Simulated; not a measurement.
# SiB6: a short molecular-dynamics run

A trajectory of SiB6, a slab with 14 atoms that was not relaxed first: 20 steps of 0.5 fs under a Langevin thermostat at 900 K.

Method: DFT PBE, plane waves, PAW, scalar-relativistic, no spin polarisation.

### Step 1. The starting structure

The cell holds 14 atoms (B12Si2): a = 4.124 Å, b = 4.113 Å, c = 19.352 Å, α = 90.00°, β = 90.00°, γ = 89.66°.

As a file:

```cif
data_structure
_symmetry_space_group_name_H-M 'P 1'
_symmetry_Int_Tables_number 1
_cell_length_a 4.1240
_cell_length_b 4.1134
_cell_length_c 19.3518
_cell_angle_alpha 90.000
_cell_angle_beta 90.000
_cell_angle_gamma 89.662
_cell_volume 328.27
loop_
_atom_site_label
_atom_site_type_symbol
_atom_site_fract_x
_atom_site_fract_y
_atom_site_fract_z
_atom_site_occupancy
B1 B 0.51683 0.25204 0.02970 1
B2 B 0.53781 0.20340 0.24895 1
B3 B 0.25415 0.41700 0.03596 1
B4 B 0.18220 0.47876 0.24439 1
B5 B 0.50158 0.81979 0.02213 1
B6 B 0.53860 0.82242 0.24786 1
B7 B 0.73405 0.50743 0.02357 1
B8 B 0.75903 0.49997 0.23206 1
B9 B 0.47947 0.47353 0.17463 1
B10 B 0.52817 0.49654 0.38976 1
B11 B 0.47751 0.46597 0.09130 1
B12 B 0.48866 0.53422 0.31841 1
Si1 Si 0.00472 0.05244 0.14358 1
Si2 Si 0.00114 0.04178 0.36397 1
```

### Step 2. The run

input.yaml

```yaml
crystal:
  lattice:
    - [4.123974, 0.0, 0.0]
    - [0.0243, -4.113332, 0.0]
    - [0.0, 0.0, 19.351816]
  atoms:
    - { symbol: B, position: [0.51683, 0.252036, 0.029702] }
    - { symbol: B, position: [0.537812, 0.2034, 0.248946] }
    - { symbol: B, position: [0.25415, 0.417003, 0.035965] }
    - { symbol: B, position: [0.182202, 0.478758, 0.24439] }
    - { symbol: B, position: [0.501579, 0.819786, 0.022132] }
    - { symbol: B, position: [0.538596, 0.822424, 0.247863] }
    - { symbol: B, position: [0.734046, 0.507425, 0.023567] }
    - { symbol: B, position: [0.759029, 0.499967, 0.232061] }
    - { symbol: B, position: [0.479473, 0.473529, 0.174628] }
    - { symbol: B, position: [0.528168, 0.49654, 0.389758] }
    - { symbol: B, position: [0.477508, 0.465969, 0.091295] }
    - { symbol: B, position: [0.488655, 0.534217, 0.31841] }
    - { symbol: Si, position: [0.004718, 0.052445, 0.143583] }
    - { symbol: Si, position: [0.001142, 0.041778, 0.363975] }
kpoints:
  mp_grid: { grid: [4, 4, 1] }
magnetization:
  spin_polarized: false
scf:
  occupations: { method: fermi_dirac, width: 0.1 }
hamiltonian:
  pseudopotentials: { kind: paw }
  xc: pbe
basis:
  ecutwfc: 420
md:
  timestep: 0.5
  n_steps: 20
  ensemble: nvt_langevin
  temperature: 900.0
  initial_velocities: maxwell_boltzmann
  seed: 232713
```

Run with:

```
$ dft run input.yaml --threads 2 --pin off --max-ram 2560MiB --backend cpu --events-out ev --progress --plain --runs-dir out
```

Output:

```text
Warning: md: disabling space-group detection — thermal motion breaks the input geometry's symmetry, so no spatial operation reduces the k-mesh or symmetrises the density; time reversal is kept, so that k and −k are solved as one point where they differ and the mesh holds both, and exact exchange and, on two spinor components, a DFT+U term hold to it where the run has them: on two components no moment then forms, and a state that bears one, which a typed moment (crystal.atoms[].spin; refused beside efield: under a hybrid functional) reaches, can lie lower, under hf by electronvolts; crystal.symmetry.detect: false (a key that needs symmetry detection or time reversal refuses this as the deck is read) with time_reversal: false beside it drops time reversal too
Warning: RAYON_NUM_THREADS=2 ignored (pool sized by the plan → 2); use --threads N
Engine: dft, aarch64-unknown-linux-gnu
Pseudopotentials: kind: paw
Pseudopotential: B, paw, valence charge 3, recommended cutoff 420 eV (normal), B.paw
Pseudopotential: Si, paw, valence charge 4, recommended cutoff 420 eV (normal), Si.paw
Functional definition: PBE
  parameter kappa = 0.804
  parameter beta = 0.06672455060314922
  exchange = pbe_x(kappa = kappa, mu = beta*pi^2/3)
  correlation = pbe_c(beta = beta)
Crystal: 14 atoms, lattice volume = 328.270 Å³
Basis set: ecut = 420 eV, 6405 PW (Γ), exchange–correlation on 60×60×270 points (8 copies of the dense FFT grid, shifted against one another)
Bands: 36, of which v1, the nominal top of the filled ones, is band 22 counted from 1 (21 counted from 0)
Symmetry: 1 space group operations
k-points: 10 of 16 (time reversal used)
Non-local potential: B, projectors of the file, l = 0: 2, l = 1: 2, l = 2: 1
Non-local potential: Si, projectors of the file, l = 0: 2, l = 1: 2, l = 2: 2
PAW form: soft (Blöchl's): semilocal exchange-correlation on the pseudo side does not see the compensation charge
PAW one-centre angular grid: B, 110 points (default); XC on 64 Gauss nodes
PAW one-centre angular grid: Si, 110 points (default); XC on 64 Gauss nodes
Initial density: superposition of atomic densities (neutral atoms: chi_scale 0, normalization atom), corrected by the library's trained network
Initial wavefunctions: pseudopotential atomic-orbital guess
Functional: x = pbe(κ = 0.804, μ = 0.2195149727645171), c = pbe(β = 0.06672455060314922)
SCF iter   1: F=—  HF=-3121.293415 eV  |F-HF|=—  |Δ(HF+E_count)|=         —  Δρ=1.04e-2  dr2=6.25e0  ethr=1.77e-3  ⟨swp⟩=12.8  Hψ=2619  notcnv=0  defer=6
preconditioner: auto → LDOS  [insulator: Δε(μ)=0.239 eV  Ē_g=8.484 eV  σ=0.100 eV  W_gap=0.53  n_scr=40 (ndim 8)  ℏωp=13.6 eV  f_vac=0.455  D(μ)=3.80/eV (n_scr^D=8)  ε∞_Penn≈3.6  β→1.0]
SCF iter   2: F=—  HF=-3121.144660 eV  |F-HF|=—  |Δ(HF+E_count)|=   1.49e-1  Δρ=4.51e-3  dr2=1.29e0  ethr=1.77e-3  ⟨swp⟩=2.3  Hψ=506  notcnv=0  defer=22
SCF iter   3: F=—  HF=-3121.111603 eV  |F-HF|=—  |Δ(HF+E_count)|=   3.31e-2  Δρ=1.05e-3  dr2=3.42e-2  ethr=1.77e-3  ⟨swp⟩=1.2  Hψ=341  notcnv=0  defer=22
SCF iter   4: F=—  HF=-3121.111033 eV  |F-HF|=—  |Δ(HF+E_count)|=   5.70e-4  Δρ=2.57e-4  dr2=7.47e-4  ethr=7.78e-5  ⟨swp⟩=1.1  Hψ=358  notcnv=0  defer=22
SCF iter   5: F=—  HF=-3121.110988 eV  |F-HF|=—  |Δ(HF+E_count)|=   4.51e-5  Δρ=1.08e-4  dr2=1.18e-4  ethr=1.70e-6  ⟨swp⟩=2.0  Hψ=503  notcnv=0  defer=22
SCF iter   6: F=—  HF=-3121.110997 eV  |F-HF|=—  |Δ(HF+E_count)|=   8.90e-6  Δρ=4.08e-5  dr2=9.21e-6  ethr=2.67e-7  ⟨swp⟩=2.0  Hψ=448  notcnv=0  defer=22
SCF iter   7: F=—  HF=-3121.111135 eV  |F-HF|=—  |Δ(HF+E_count)|=   1.38e-4  Δρ=1.07e-5  dr2=5.08e-7  ethr=2.09e-8  ⟨swp⟩=2.1  Hψ=563  notcnv=0  defer=22
SCF iter   8: F=—  HF=-3121.111135 eV  |F-HF|=—  |Δ(HF+E_count)|=   3.46e-7  Δρ=3.57e-6  dr2=8.83e-8  ethr=1.16e-9  ⟨swp⟩=2.6  Hψ=586  notcnv=0  defer=22
SCF iter   9: F=-3121.111135 eV  HF=-3121.111135 eV  |F-HF|=2.19e-9  |Δ(HF+E_count)|=   6.72e-8  Δρ=1.10e-6  dr2=5.82e-9  ethr=3.18e-11  ⟨swp⟩=3.3  Hψ=1404  notcnv=0
SCF 1 converged in 9 iterations: F = -3121.111135 eV  dr2 = 5.82e-9
md step     0: t =     0.00 fs  T =   835.7 K  F+E_penalty+E_count = -3121.11113520 eV  E_kin = 1.512342 eV  (9 SCF iters)
Initial density: handed on by an earlier stage of this run
Initial wavefunctions: those handed on with the density
iter 1 solved again at ethr=2.78e-5 eV; its pass at ethr=3.10e-3 eV (dr2=1.22e-2 eV) is discarded
SCF iter   1: F=—  HF=-3121.144531 eV  |F-HF|=—  |Δ(HF+E_count)|=         —  Δρ=1.53e-3  dr2=1.22e-2  ethr=2.78e-5  ⟨swp⟩=2.5  Hψ=1809  notcnv=0
preconditioner: auto → LDOS  [metal: Δε(μ)=0.093 eV  Ē_g=8.517 eV  σ=0.100 eV  W_gap=0.23  n_scr=40 (ndim 8)  ℏωp=13.6 eV  f_vac=0.452  D(μ)=4.99/eV (n_scr^D=26)  β→1.0]
SCF iter   2: F=—  HF=-3121.142020 eV  |F-HF|=—  |Δ(HF+E_count)|=   2.51e-3  Δρ=8.19e-4  dr2=2.69e-3  ethr=2.77e-5  ⟨swp⟩=2.1  Hψ=601  notcnv=0
SCF iter   3: F=—  HF=-3121.141575 eV  |F-HF|=—  |Δ(HF+E_count)|=   4.45e-4  Δρ=2.28e-4  dr2=2.26e-4  ethr=6.11e-6  ⟨swp⟩=2.1  Hψ=553  notcnv=0
SCF iter   4: F=—  HF=-3121.141570 eV  |F-HF|=—  |Δ(HF+E_count)|=   4.71e-6  Δρ=8.61e-5  dr2=2.75e-5  ethr=5.14e-7  ⟨swp⟩=2.2  Hψ=571  notcnv=0
SCF iter   5: F=—  HF=-3121.141579 eV  |F-HF|=—  |Δ(HF+E_count)|=   8.46e-6  Δρ=2.96e-5  dr2=2.40e-6  ethr=6.26e-8  ⟨swp⟩=2.2  Hψ=582  notcnv=0
SCF iter   6: F=—  HF=-3121.141710 eV  |F-HF|=—  |Δ(HF+E_count)|=   1.31e-4  Δρ=7.59e-6  dr2=2.40e-7  ethr=5.46e-9  ⟨swp⟩=2.3  Hψ=579  notcnv=0
SCF iter   7: F=—  HF=-3121.141710 eV  |F-HF|=—  |Δ(HF+E_count)|=   2.06e-7  Δρ=2.41e-6  dr2=2.42e-8  ethr=5.46e-10  ⟨swp⟩=2.5  Hψ=609  notcnv=0
SCF iter   8: F=-3121.141710 eV  HF=-3121.141710 eV  |F-HF|=9.09e-10  |Δ(HF+E_count)|=   2.98e-8  Δρ=8.47e-7  dr2=3.27e-9  ethr=3.18e-11  ⟨swp⟩=5.0  Hψ=1175  notcnv=0
SCF 2 converged in 8 iterations: F = -3121.141710 eV  dr2 = 3.27e-9
md step     1: t =     0.50 fs  T =   846.2 K  F+E_penalty+E_count = -3121.14171044 eV  E_kin = 1.531407 eV  (8 SCF iters)
iter 1 solved again at ethr=4.20e-5 eV; its pass at ethr=3.10e-3 eV (dr2=1.85e-2 eV) is discarded
SCF iter   1: F=—  HF=-3121.417324 eV  |F-HF|=—  |Δ(HF+E_count)|=         —  Δρ=1.78e-3  dr2=1.77e-2  ethr=4.20e-5  ⟨swp⟩=1.3  Hψ=1777  notcnv=0
preconditioner: auto → LDOS  [metal: Δε(μ)=0.089 eV  Ē_g=8.504 eV  σ=0.100 eV  W_gap=0.22  n_scr=40 (ndim 8)  ℏωp=13.6 eV  f_vac=0.452  D(μ)=4.96/eV (n_scr^D=22)  β→1.0]
SCF iter   2: F=—  HF=-3121.414401 eV  |F-HF|=—  |Δ(HF+E_count)|=   2.92e-3  Δρ=9.57e-4  dr2=3.99e-3  ethr=4.02e-5  ⟨swp⟩=2.0  Hψ=648  notcnv=0
SCF iter   3: F=—  HF=-3121.413416 eV  |F-HF|=—  |Δ(HF+E_count)|=   9.86e-4  Δρ=2.54e-4  dr2=3.57e-4  ethr=9.06e-6  ⟨swp⟩=2.0  Hψ=587  notcnv=0
SCF iter   4: F=—  HF=-3121.413370 eV  |F-HF|=—  |Δ(HF+E_count)|=   4.55e-5  Δρ=1.02e-4  dr2=4.61e-5  ethr=8.11e-7  ⟨swp⟩=2.4  Hψ=576  notcnv=0
SCF iter   5: F=—  HF=-3121.413377 eV  |F-HF|=—  |Δ(HF+E_count)|=   6.71e-6  Δρ=3.56e-5  dr2=4.52e-6  ethr=1.05e-7  ⟨swp⟩=2.4  Hψ=570  notcnv=0
SCF iter   6: F=—  HF=-3121.413506 eV  |F-HF|=—  |Δ(HF+E_count)|=   1.29e-4  Δρ=8.28e-6  dr2=3.37e-7  ethr=1.03e-8  ⟨swp⟩=2.2  Hψ=535  notcnv=0
SCF iter   7: F=—  HF=-3121.413506 eV  |F-HF|=—  |Δ(HF+E_count)|=   1.58e-7  Δρ=2.24e-6  dr2=1.91e-8  ethr=7.65e-10  ⟨swp⟩=2.3  Hψ=566  notcnv=0
SCF iter   8: F=-3121.413506 eV  HF=-3121.413506 eV  |F-HF|=5.82e-10  |Δ(HF+E_count)|=   4.02e-8  Δρ=6.37e-7  dr2=2.28e-9  ethr=3.18e-11  ⟨swp⟩=5.0  Hψ=1252  notcnv=0
SCF 3 converged in 8 iterations: F = -3121.413506 eV  dr2 = 2.28e-9
md step     2: t =     1.00 fs  T =   981.9 K  F+E_penalty+E_count = -3121.41350613 eV  E_kin = 1.776926 eV  (8 SCF iters)
iter 1 solved again at ethr=8.22e-5 eV; its pass at ethr=3.10e-3 eV (dr2=3.62e-2 eV) is discarded
SCF iter   1: F=—  HF=-3121.901518 eV  |F-HF|=—  |Δ(HF+E_count)|=         —  Δρ=2.40e-3  dr2=3.58e-2  ethr=8.22e-5  ⟨swp⟩=1.9  Hψ=1417  notcnv=0
preconditioner: auto → LDOS  [metal: Δε(μ)=0.083 eV  Ē_g=8.488 eV  σ=0.100 eV  W_gap=0.20  n_scr=40 (ndim 8)  ℏωp=13.6 eV  f_vac=0.451  D(μ)=4.92/eV (n_scr^D=22)  β→1.0]
SCF iter   2: F=—  HF=-3121.896073 eV  |F-HF|=—  |Δ(HF+E_count)|=   5.45e-3  Δρ=1.24e-3  dr2=6.88e-3  ethr=8.13e-5  ⟨swp⟩=2.0  Hψ=646  notcnv=0
SCF iter   3: F=—  HF=-3121.894249 eV  |F-HF|=—  |Δ(HF+E_count)|=   1.82e-3  Δρ=3.44e-4  dr2=6.70e-4  ethr=1.56e-5  ⟨swp⟩=2.0  Hψ=621  notcnv=0
SCF iter   4: F=—  HF=-3121.894141 eV  |F-HF|=—  |Δ(HF+E_count)|=   1.08e-4  Δρ=1.38e-4  dr2=9.47e-5  ethr=1.52e-6  ⟨swp⟩=2.1  Hψ=556  notcnv=0
SCF iter   5: F=—  HF=-3121.894136 eV  |F-HF|=—  |Δ(HF+E_count)|=   4.08e-6  Δρ=4.31e-5  dr2=7.90e-6  ethr=2.15e-7  ⟨swp⟩=2.3  Hψ=551  notcnv=0
SCF iter   6: F=—  HF=-3121.894267 eV  |F-HF|=—  |Δ(HF+E_count)|=   1.30e-4  Δρ=9.63e-6  dr2=4.29e-7  ethr=1.79e-8  ⟨swp⟩=2.2  Hψ=552  notcnv=0
SCF iter   7: F=—  HF=-3121.894267 eV  |F-HF|=—  |Δ(HF+E_count)|=   2.16e-7  Δρ=2.93e-6  dr2=3.05e-8  ethr=9.76e-10  ⟨swp⟩=2.2  Hψ=573  notcnv=0
SCF iter   8: F=-3121.894267 eV  HF=-3121.894267 eV  |F-HF|=1.16e-9  |Δ(HF+E_count)|=   7.22e-8  Δρ=7.82e-7  dr2=2.66e-9  ethr=3.18e-11  ⟨swp⟩=5.0  Hψ=1258  notcnv=0
SCF 4 converged in 8 iterations: F = -3121.894267 eV  dr2 = 2.66e-9
md step     3: t =     1.50 fs  T =  1305.4 K  F+E_penalty+E_count = -3121.89426718 eV  E_kin = 2.362249 eV  (8 SCF iters)
iter 1 solved again at ethr=1.49e-4 eV; its pass at ethr=3.10e-3 eV (dr2=6.56e-2 eV) is discarded
SCF iter   1: F=—  HF=-3122.542056 eV  |F-HF|=—  |Δ(HF+E_count)|=         —  Δρ=3.11e-3  dr2=6.46e-2  ethr=1.49e-4  ⟨swp⟩=2.0  Hψ=1428  notcnv=0
preconditioner: auto → LDOS  [metal: Δε(μ)=0.074 eV  Ē_g=8.468 eV  σ=0.100 eV  W_gap=0.18  n_scr=40 (ndim 8)  ℏωp=13.6 eV  f_vac=0.451  D(μ)=4.87/eV (n_scr^D=22)  β→1.0]
SCF iter   2: F=—  HF=-3122.532490 eV  |F-HF|=—  |Δ(HF+E_count)|=   9.57e-3  Δρ=1.58e-3  dr2=1.13e-2  ethr=1.47e-4  ⟨swp⟩=2.0  Hψ=709  notcnv=0
SCF iter   3: F=—  HF=-3122.529548 eV  |F-HF|=—  |Δ(HF+E_count)|=   2.94e-3  Δρ=4.45e-4  dr2=1.08e-3  ethr=2.57e-5  ⟨swp⟩=2.0  Hψ=646  notcnv=0
SCF iter   4: F=—  HF=-3122.529379 eV  |F-HF|=—  |Δ(HF+E_count)|=   1.69e-4  Δρ=1.77e-4  dr2=1.54e-4  ethr=2.44e-6  ⟨swp⟩=2.0  Hψ=533  notcnv=0
SCF iter   5: F=—  HF=-3122.529372 eV  |F-HF|=—  |Δ(HF+E_count)|=   7.12e-6  Δρ=5.19e-5  dr2=1.22e-5  ethr=3.50e-7  ⟨swp⟩=2.3  Hψ=550  notcnv=0
SCF iter   6: F=—  HF=-3122.529491 eV  |F-HF|=—  |Δ(HF+E_count)|=   1.19e-4  Δρ=1.11e-5  dr2=5.27e-7  ethr=2.77e-8  ⟨swp⟩=2.2  Hψ=549  notcnv=0
SCF iter   7: F=—  HF=-3122.529491 eV  |F-HF|=—  |Δ(HF+E_count)|=   2.70e-7  Δρ=3.70e-6  dr2=4.56e-8  ethr=1.20e-9  ⟨swp⟩=2.2  Hψ=599  notcnv=0
SCF iter   8: F=-3122.529491 eV  HF=-3122.529491 eV  |F-HF|=5.25e-9  |Δ(HF+E_count)|=   9.66e-8  Δρ=1.00e-6  dr2=3.56e-9  ethr=3.18e-11  ⟨swp⟩=5.0  Hψ=1275  notcnv=0
SCF 5 converged in 8 iterations: F = -3122.529491 eV  dr2 = 3.56e-9
md step     4: t =     2.00 fs  T =  1636.3 K  F+E_penalty+E_count = -3122.52949110 eV  E_kin = 2.961128 eV  (8 SCF iters)
iter 1 solved again at ethr=3.46e-7 eV; its pass at ethr=3.10e-3 eV (dr2=1.52e-4 eV) is discarded
SCF iter   1: F=—  HF=-3123.248340 eV  |F-HF|=—  |Δ(HF+E_count)|=         —  Δρ=1.79e-4  dr2=1.62e-4  ethr=3.46e-7  ⟨swp⟩=2.2  Hψ=1113  notcnv=0  defer=19
preconditioner: auto → LDOS  [metal: Δε(μ)=0.106 eV  Ē_g=8.465 eV  σ=0.100 eV  W_gap=0.26  n_scr=40 (ndim 8)  ℏωp=13.6 eV  f_vac=0.451  D(μ)=4.84/eV (n_scr^D=22)  β→1.0]
SCF iter   2: F=—  HF=-3123.248314 eV  |F-HF|=—  |Δ(HF+E_count)|=   2.61e-5  Δρ=8.28e-5  dr2=3.18e-5  ethr=3.46e-7  ⟨swp⟩=2.0  Hψ=554  notcnv=0  defer=19
SCF iter   3: F=—  HF=-3123.248303 eV  |F-HF|=—  |Δ(HF+E_count)|=   1.15e-5  Δρ=1.58e-5  dr2=1.04e-6  ethr=7.22e-8  ⟨swp⟩=2.0  Hψ=528  notcnv=0  defer=19
SCF iter   4: F=—  HF=-3123.248429 eV  |F-HF|=—  |Δ(HF+E_count)|=   1.26e-4  Δρ=5.68e-6  dr2=1.33e-7  ethr=2.35e-9  ⟨swp⟩=2.0  Hψ=567  notcnv=0  defer=19
SCF iter   5: F=-3123.248429 eV  HF=-3123.248429 eV  |F-HF|=1.06e-8  |Δ(HF+E_count)|=   8.72e-8  Δρ=1.93e-6  dr2=1.25e-8  ethr=3.18e-11  ⟨swp⟩=3.8  Hψ=1520  notcnv=0
SCF 6 converged in 5 iterations: F = -3123.248429 eV  dr2 = 1.25e-8
md step     5: t =     2.50 fs  T =  2004.8 K  F+E_penalty+E_count = -3123.24842864 eV  E_kin = 3.627976 eV  (5 SCF iters)
SCF iter   1: F=—  HF=-3124.003694 eV  |F-HF|=—  |Δ(HF+E_count)|=         —  Δρ=1.61e-4  dr2=8.89e-5  ethr=3.69e-6  ⟨swp⟩=2.1  Hψ=779  notcnv=0  defer=26
preconditioner: auto → LDOS  [metal: Δε(μ)=0.100 eV  Ē_g=8.448 eV  σ=0.100 eV  W_gap=0.24  n_scr=40 (ndim 8)  ℏωp=13.6 eV  f_vac=0.450  D(μ)=4.75/eV (n_scr^D=20)  β→1.0]
SCF iter   2: F=—  HF=-3124.003666 eV  |F-HF|=—  |Δ(HF+E_count)|=   2.85e-5  Δρ=5.41e-5  dr2=2.26e-5  ethr=2.02e-7  ⟨swp⟩=2.1  Hψ=675  notcnv=0  defer=26
SCF iter   3: F=—  HF=-3124.003661 eV  |F-HF|=—  |Δ(HF+E_count)|=   4.42e-6  Δρ=7.45e-6  dr2=2.18e-7  ethr=5.14e-8  ⟨swp⟩=2.6  Hψ=574  notcnv=0  defer=26
SCF iter   4: F=—  HF=-3124.003789 eV  |F-HF|=—  |Δ(HF+E_count)|=   1.28e-4  Δρ=1.86e-6  dr2=1.19e-8  ethr=3.18e-11  ⟨swp⟩=6.0  Hψ=1473  notcnv=0
SCF iter   5: F=-3124.003789 eV  HF=-3124.003789 eV  |F-HF|=1.04e-9  |Δ(HF+E_count)|=   1.58e-8  Δρ=6.81e-7  dr2=1.86e-9  ethr=2.70e-11  ⟨swp⟩=2.9  Hψ=1268  notcnv=0
SCF 7 converged in 5 iterations: F = -3124.003789 eV  dr2 = 1.86e-9
md step     6: t =     3.00 fs  T =  2415.8 K  F+E_penalty+E_count = -3124.00378936 eV  E_kin = 4.371685 eV  (5 SCF iters)
SCF iter   1: F=—  HF=-3124.746494 eV  |F-HF|=—  |Δ(HF+E_count)|=         —  Δρ=1.34e-4  dr2=6.13e-5  ethr=2.02e-6  ⟨swp⟩=2.6  Hψ=803  notcnv=0  defer=26
preconditioner: auto → LDOS  [metal: Δε(μ)=0.065 eV  Ē_g=8.431 eV  σ=0.100 eV  W_gap=0.16  n_scr=40 (ndim 8)  ℏωp=13.6 eV  f_vac=0.449  D(μ)=4.65/eV (n_scr^D=20)  β→1.0]
SCF iter   2: F=—  HF=-3124.746480 eV  |F-HF|=—  |Δ(HF+E_count)|=   1.36e-5  Δρ=4.16e-5  dr2=1.18e-5  ethr=1.39e-7  ⟨swp⟩=2.2  Hψ=681  notcnv=0  defer=26
SCF iter   3: F=—  HF=-3124.746605 eV  |F-HF|=—  |Δ(HF+E_count)|=   1.25e-4  Δρ=8.63e-6  dr2=4.48e-7  ethr=2.69e-8  ⟨swp⟩=2.8  Hψ=608  notcnv=0  defer=26
SCF iter   4: F=—  HF=-3124.746605 eV  |F-HF|=—  |Δ(HF+E_count)|=   2.30e-9  Δρ=2.89e-6  dr2=4.22e-8  ethr=1.02e-9  ⟨swp⟩=2.1  Hψ=558  notcnv=0  defer=26
SCF iter   5: F=-3124.746605 eV  HF=-3124.746605 eV  |F-HF|=4.78e-9  |Δ(HF+E_count)|=   2.89e-8  Δρ=1.13e-6  dr2=4.17e-9  ethr=3.18e-11  ⟨swp⟩=5.0  Hψ=1279  notcnv=0
SCF 8 converged in 5 iterations: F = -3124.746605 eV  dr2 = 4.17e-9
md step     7: t =     3.50 fs  T =  2802.6 K  F+E_penalty+E_count = -3124.74660491 eV  E_kin = 5.071682 eV  (5 SCF iters)
SCF iter   1: F=—  HF=-3125.432032 eV  |F-HF|=—  |Δ(HF+E_count)|=         —  Δρ=1.28e-4  dr2=5.93e-5  ethr=1.39e-6  ⟨swp⟩=2.9  Hψ=863  notcnv=0  defer=26
preconditioner: auto → LDOS  [metal: Δε(μ)=0.025 eV  Ē_g=8.412 eV  σ=0.100 eV  W_gap=0.06  n_scr=40 (ndim 8)  ℏωp=13.6 eV  f_vac=0.449  D(μ)=4.55/eV (n_scr^D=20)  β→1.0]
```

(Part 1 of 2 ends here.)

The run behind this (14 atoms in its input) took 2.5 min of wall time on 2 threads of Arm Neoverse N1. The host was shared with other jobs. The program was a development build.
